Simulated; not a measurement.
input.yaml:

```yaml
crystal:
  lattice:
    - [3.619133655, 0.0, 0.0]
    - [-1.8095668275, 3.134261685, 0.0]
    - [0.0, 0.0, 5.749099016]
  atoms:
    - { symbol: Os, position: [0.0, 0.0, 0.0] }
    - { symbol: Sb, position: [0.3333333333, 0.6666666667, 0.2796911337] }
    - { symbol: Sb, position: [0.6666666667, 0.3333333333, 0.7203088663] }
basis:
  ecutwfc: 420
  ecutrho_ratio: 4
kpoints:
  mp_grid: { grid: [10, 10, 6] }
hamiltonian:
  xc: pbesol
scf:
  occupations: { method: gaussian, width: 0.05 }
output:
  forces: true
  stress: true
  eigenvalues: true
relax:
  f_tol: 0.01
  max_steps: 40
  cell: { stress_tol: 0.1, fix: [volume] }
```

The start was a prototype's sites filled with these elements. The Crystallography Open Database lists the compound in space group Pnnm, so this is a trial structure.

Question: Before reading the output: what should come out?

Answer: Energy lowered by 1.4 meV/atom, pressure 1.7 GPa, gap on the mesh zero (metallic) (PBEsol, scalar-relativistic).

The output:

```
Pseudopotentials: kind: paw
Pseudopotential: Os, paw, valence charge 16, recommended cutoff 420 eV (normal), Os.paw
Pseudopotential: Sb, paw, valence charge 15, recommended cutoff 420 eV (normal), Sb.paw
Crystal: 3 atoms, lattice volume = 65.214 Å³
Basis set: ecut = 420 eV, 1255 PW (Γ), exchange–correlation on 50×50×80 points (8 copies of the dense FFT grid, shifted against one another)
Bands: 28, of which v1, the nominal top of the filled ones, is band 23 counted from 1 (22 counted from 0)
Symmetry: 12 space group operations
Space group: P-3m1 (ITA 164), of the structure as read, at distance tolerance 4.0e-5 Å
k-points: 72 of 600
Initial density: superposition of atomic densities (neutral atoms: chi_scale 0, normalization atom), corrected by the library's trained network
Initial wavefunctions: pseudopotential atomic-orbital guess
Functional: x = pbesol(κ = 0.804, μ = 0.12346), c = pbesol(β = 0.046)
```

SCF trace (energy estimate counted from the last row; the run made several SCF loops, for ionic steps, more bands or searches for a lower state, numbered loop.iteration):
```tsv
iteration	ΔE (eV)	density residual (eV)
1.1	2.2e-03	9.02e-3
1.2	3.6e-03	3.02e-3
1.3	4.0e-03	2.05e-4
1.4	4.1e-03	5.39e-6
1.5	4.1e-03	7.02e-7
1.6	4.1e-03	2.66e-8
2.1	0.026	3.36e-2
2.2	0.028	1.16e-2
2.3	0.029	2.35e-4
2.4	0.029	5.87e-6
2.5	0.029	5.00e-7
2.6	0.029	3.89e-8
3.1	-1.2e-03	8.55e-3
…	…	…
4.4	0.000	2.95e-12
4.5	0.000	4.31e-13
4.6	0.000	7.16e-14
4.7	0.000	5.96e-15
```

```
SCF converged after 7 iterations
Free energy (F): -24066.148621 eV
E sigma→0 (E₀):  -24066.146864 eV
Entropy (-TS):   -0.003513 eV (-1.171 meV/atom)
Fermi energy:    14.693710 eV
--- Per-component energies (eV) ---
  E_band       = -418.206459
  E_kinetic    = 984.370549
  E_local      = -4162.006512  (includes V_loc(G=0)·N_el)
  E_nonlocal   = 732.771538
  E_hartree    = 1855.854270
  E_xc         = -541.583194
  E_vxc        = -478.909875  (∫ρ·V_xc dr)
  E_paw        = -17882.810112  (= ΣΔE_a)
  E_vpaw       = -1206.140620  (= ΣTr[D̂ρ^β])
  E_aug_tail   = -0.000077  (compensation charges beyond the density's cutoff)
  E_ewald      = -5053.653217
  E_core_change = 0.911647  (= ΣΔE_core)
  E_smearing   = -0.003513  (= −TS)
--- Forces (eV/Å), atoms counted from 1 ---
  atom   1  Os     0.00000000     0.00000000     0.00000000
  atom   2  Sb     0.00000000     0.00000000     0.00140445
  atom   3  Sb     0.00000000     0.00000000    -0.00140445
--- Stress (GPa, compression-positive) ---
        1.672992       0.000000       0.000000
        0.000000       1.672992       0.000000
        0.000000       0.000000       1.709730
  P = ⅓ Tr σ = 1.6852 GPa (16.852 kbar)
--- Relaxed structure (3 steps of the walk, 2 accepted, 1 SCFs on fresh bases) ---
  F+E_penalty+E_count = -24066.14862089 eV   max|allowed force component| = 1.404e-3 eV/Å   (the final SCF, on the basis selected at the relaxed cell)
  cell:  # Å, volume = 65.2138 Å³
    - [3.61340, 0.00000, 0.00000]
    - [-1.80670, 3.12929, 0.00000]
    - [0.00000, 0.00000, 5.76737]
  atoms:
    - { symbol: Os, position: [0.00000, 0.00000, 0.0] }
    - { symbol: Sb, position: [0.33333, 0.66667, 0.28259] }
    - { symbol: Sb, position: [0.66667, 0.33333, 0.71741] }
```

For elements this heavy, spin–orbit coupling would shift levels and gaps; it isn't included here.

Wall-clock times with 3 atoms in the input: PBEsol fixed-volume relaxation, 14 s; PBEsol single point, 15 s. They ran on 4 threads (processor not recorded). Each time covers all that its run computed. The program was a development build.
